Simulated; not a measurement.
Crystal: TiAs.

```
CELL_PARAMETERS angstrom
3.19461 0.00000 0.00000
0.00000 3.19461 0.00000
0.00000 0.00000 3.19461
ATOMIC_POSITIONS crystal
Ti 0.50000 0.50000 0.50000
As 0.00000 0.00000 0.00000
```

The cell was built by a generator and needn't be a form met in nature.

Base run:

| Quantity | Value |
| --- | --- |
| Program | unnamed code |
| Functional | PBEsol |
| Potentials or basis | built-in PAW |
| Cutoff | 420 eV (not typed: the program's choice for these potentials) |
| k mesh | 8 × 8 × 8 |
| Occupations | fermi-dirac, width 0.05 eV |
| Spin | no spin polarisation |

Its results: band gap on the k mesh none (metal or under the smearing width); pressure -5.2 GPa.

Q: The run is repeated on the same cell with these changes: k mesh from 8 × 8 × 8 to 6 × 6 × 6; spin from no spin polarisation to spin-orbit coupling, no magnetisation; potential files from those of the base run to others of the same set. What comes out?

A: Band gap on the k mesh none (metal or under the smearing width); pressure -4.5 GPa.

Several settings changed at once, so the effect can't be laid on one alone.

Caveats: the PAW data sets come from PBE, with cores solved anew for the run's functional, which leaves a small shift of forces and pressure.

Wall time of the runs with 2 atoms in the input: PBEsol band structure, 4.7 s; PBEsol band structure with spin-orbit coupling, 10 s. They ran on 2 threads of Intel Xeon at 2.7 GHz. The times give a sense of scale, and aren't a controlled comparison. The hosts were shared, so the times are rough. The program was a development build.
